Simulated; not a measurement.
Method: DFT PBE, scalar-relativistic, plane waves, PAW. All cells share a 420 eV cutoff and Γ-centred k meshes spaced about 0.3 Å⁻¹ or finer (0.25 for metals, 2π included). No spin polarisation.

All energies are static (0 K, no zero-point motion).

Two forms of Al2In3Sb2P were relaxed alike.

A.

```
Al In Sb P
1.0
     3.76769    0.00000    0.00000
    -1.88385    3.26292    0.00000
     0.00000    0.00000   15.76219
Al In Sb P
2 3 2 1
Direct
  0.66667 0.33333 0.91273
  0.33333 0.66667 0.08727
  0.66667 0.33333 0.64728
  0.00000 0.00000 0.50000
  0.33333 0.66667 0.35272
  0.66667 0.33333 0.20913
  0.33333 0.66667 0.79087
  0.00000 0.00000 0.00000
```

B.

```
Al In Sb P
1.0
     4.55618    0.00000    0.00000
    -2.27809    3.94577    0.00000
     0.00000    0.00000   13.90322
Al In Sb P
2 3 2 1
Direct
  0.00000 0.00000 0.82492
  0.00000 0.00000 0.17508
  0.33333 0.66667 0.38472
  0.33333 0.66667 0.61528
  0.66667 0.33333 0.00000
  0.66667 0.33333 0.75977
  0.66667 0.33333 0.24023
  0.00000 0.00000 0.00000
```

**Question.** Which form is favoured at zero pressure, and by what margin per atom?

**Answer.** A is lower, by 80 meV/atom. A has space group P-3m1 (No. 164), 24.2 Å³/atom and no gap on its mesh; B has space group P-6m2 (No. 187), 31.2 Å³/atom and no gap. Counting P or Sb atoms around Al and In (for each partner element, those within 1.25 times its shortest distance or 1.15 times the sum of covalent radii, where it is the nearest in units of that sum or under 1.3; a plus sign parts groups by distance over the sum of covalent radii; the shortest distance is added where it exceeds 1.18 times the sum of covalent radii; a slash parts the counts of unlike sites), A has Al 6, In 3/6+6 from 5.1 Å and B has Al 4, In 3/5. The denser one is the lower, and pressure would at first widen the difference. Both come from trial cells of a structure search, whose lowest cell (P-4m2, 30.2 Å³/atom) lies 79 meV/atom below the lower of the two.

Spin–orbit coupling, which can matter for Sb, is left out. With atoms moved at random, A ended within 5 meV/atom of its own energy, in a cell of lower symmetry. Other cells relaxed within their symmetry can be saddle points. Some structure types and database cells were kept out of the candidates from the start, so a known form may be missing.

Time and hardware: 3 of the runs behind this (PBE cell relaxation; inputs of 8 atoms) took 72 s to 7.3 min of wall time each, on one thread of Intel Xeon Platinum 8488C (Sapphire Rapids). Launch command: `dft run input.yaml --threads 1 --pin off --max-ram 2560MiB --backend cpu --events-out ev --progress --plain --runs-dir out`. The hosts were shared, so the times are rough. The program was a development build.
